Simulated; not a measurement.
Level of theory: DFT PBE, scalar-relativistic, plane waves, PAW. Settings: cutoff 420 eV, Γ-centred meshes spaced at most about 0.3 Å⁻¹, and about 0.25 Å⁻¹ or finer for metals (2π included), Gaussian smearing. No spin polarisation in the final relaxations.

Temperature and zero-point effects are left out. All come from trial cells, and lower structures may exist.

Question: Order these relaxed structures of Si2Ge2P by energy, lowest first, with the energy over the lowest of them.
A.

```cif
data_structure
_symmetry_space_group_name_H-M 'C2/m'
_symmetry_Int_Tables_number 12
_cell_length_a 5.9872
_cell_length_b 8.3430
_cell_length_c 3.8274
_cell_angle_alpha 90.000
_cell_angle_beta 93.112
_cell_angle_gamma 90.000
_cell_volume 190.90
loop_
_atom_site_label
_atom_site_type_symbol
_atom_site_symmetry_multiplicity
_atom_site_Wyckoff_symbol
_atom_site_fract_x
_atom_site_fract_y
_atom_site_fract_z
_atom_site_occupancy
Si1 Si 4 i 0.37864 0.00000 0.72960 1
Ge1 Ge 4 g 0.50000 0.28126 0.00000 1
P1 P 2 c 0.00000 0.00000 0.50000 1
```

B.

```cif
data_structure
_symmetry_space_group_name_H-M 'P-3m1'
_symmetry_Int_Tables_number 164
_cell_length_a 3.5236
_cell_length_b 3.5236
_cell_length_c 8.0709
_cell_angle_alpha 90.000
_cell_angle_beta 90.000
_cell_angle_gamma 120.000
_cell_volume 86.78
loop_
_atom_site_label
_atom_site_type_symbol
_atom_site_symmetry_multiplicity
_atom_site_Wyckoff_symbol
_atom_site_fract_x
_atom_site_fract_y
_atom_site_fract_z
_atom_site_occupancy
Si1 Si 2 d 0.66667 0.33333 0.82319 1
Ge1 Ge 2 d 0.66667 0.33333 0.38878 1
P1 P 1 a 0.00000 0.00000 0.00000 1
```

C.

```cif
data_structure
_symmetry_space_group_name_H-M 'R-3m:H'
_symmetry_Int_Tables_number 166
_cell_length_a 3.5789
_cell_length_b 3.5789
_cell_length_c 23.3712
_cell_angle_alpha 90.000
_cell_angle_beta 90.000
_cell_angle_gamma 120.000
_cell_volume 259.25
loop_
_atom_site_label
_atom_site_type_symbol
_atom_site_symmetry_multiplicity
_atom_site_Wyckoff_symbol
_atom_site_fract_x
_atom_site_fract_y
_atom_site_fract_z
_atom_site_occupancy
Si1 Si 6 c 0.66667 0.33333 0.72688 1
Ge1 Ge 6 c 0.33333 0.66667 0.87001 1
P1 P 3 a 0.00000 0.00000 0.00000 1
```

D.

```cif
data_structure
_symmetry_space_group_name_H-M 'P4/mmm'
_symmetry_Int_Tables_number 123
_cell_length_a 3.6051
_cell_length_b 3.6051
_cell_length_c 6.8306
_cell_angle_alpha 90.000
_cell_angle_beta 90.000
_cell_angle_gamma 90.000
_cell_volume 88.78
loop_
_atom_site_label
_atom_site_type_symbol
_atom_site_symmetry_multiplicity
_atom_site_Wyckoff_symbol
_atom_site_fract_x
_atom_site_fract_y
_atom_site_fract_z
_atom_site_occupancy
Si1 Si 2 h 0.50000 0.50000 0.82346 1
Ge1 Ge 2 e 0.50000 0.00000 0.50000 1
P1 P 1 a 0.00000 0.00000 0.00000 1
```

Answer: C (0 meV/atom), B (22 meV/atom), A (149 meV/atom), D (342 meV/atom). Forms: C R-3m; B P-3m1; A C2/m; D P4/mmm. Counting Ge or Si atoms around P (for each partner element, those within 1.25 times its shortest distance or 1.15 times the sum of covalent radii, where it is the nearest in units of that sum or under 1.3; the shortest distance is added where it exceeds 1.18 times the sum of covalent radii): C has P 6; B has P 6; A has P 6; D has P 8 from 2.8 Å. A holds Si–Si chains (shortest 2.34 Å); D holds Si–Si pairs (shortest 2.41 Å) and Ge–Ge nets (shortest 2.55 Å) (bonds between like non-metal atoms; other contacts aren't counted). Even the lowest lies +0.23 eV/atom against the elements.

A magnetic state wasn't ruled out in cells without spin, among them R-3m, P-3m1, C2/m, P4/mmm. With atoms moved at random, P-3m1 came back. Other cells relaxed within their symmetry can be saddle points. Some structure types and database cells were kept out of the candidates from the start, so a known form may be missing.

Timing: 4 of the runs behind this (PBE cell relaxation; inputs of 5 atoms) took 40 s to 7.3 min of wall time each, on one thread of Intel Xeon Platinum 8488C (Sapphire Rapids). Launch command: `dft run input.yaml --threads 1 --pin off --max-ram 2560MiB --backend cpu --events-out ev --progress --plain --runs-dir out`. The hosts were shared, so the times are rough. The program was a development build.
